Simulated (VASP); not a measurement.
A run of VASP 6.6.1 is set up as follows.

Contents of INCAR:

```
  PREC = Accurate
  ENCUT = 520
  EDIFF = 1E-7
  ISMEAR = 0
  SIGMA = 0.01
  LREAL = False
  LASPH = True
  NELM = 100
  ALGO = Normal
  ISIF = 2
  LWAVE = False
  LCHARG = False
  METAGGA = R2SCAN
  LMIXTAU = True
  NBANDS = 16
```

The input KPOINTS:

```
regular mesh
0
Gamma
  1 1 1
```

The input POSCAR:

```
CCl2
1.0
   12.0000000000      0.0000000000      0.0000000000
    0.0000000000     11.0000000000      0.0000000000
    0.0000000000      0.0000000000     11.0000000000
Cl C
2 1
Cartesian
    7.1339000400      5.0270000000      6.0833999600
    4.8921000000      6.2708000300      4.9845999500
    5.6655999600      4.7711999500      5.2492999900
```

Potentials or basis: VASP PAW PBE potentials, release 64 (Cl, C).

Launch:

```bash
$ cat potpaw_PBE.64/Cl/POTCAR potpaw_PBE.64/C/POTCAR > POTCAR
$ mpirun -np 1 vasp_gam > vasp.out
```

Estimate the largest force.

0.208 eV/Å.

Estimate the gap between the frontier levels.

2.24 eV.

Forces on the atoms (eV/Å):
```
Cl   0.182  0.005  0.101
Cl  -0.112  0.164 -0.045
C   -0.070 -0.169 -0.056
```

Caveat: the PAW data sets were made with another functional, which shifts forces and pressure a little. r2SCAN opens gaps a little over a GGA but as a rule still falls short of measured ones.

The r2SCAN single point behind this (3 atoms in its input) took 7.4 min of wall time on one MPI rank of Intel Xeon 6975P-C (Granite Rapids). The host was shared with other jobs.
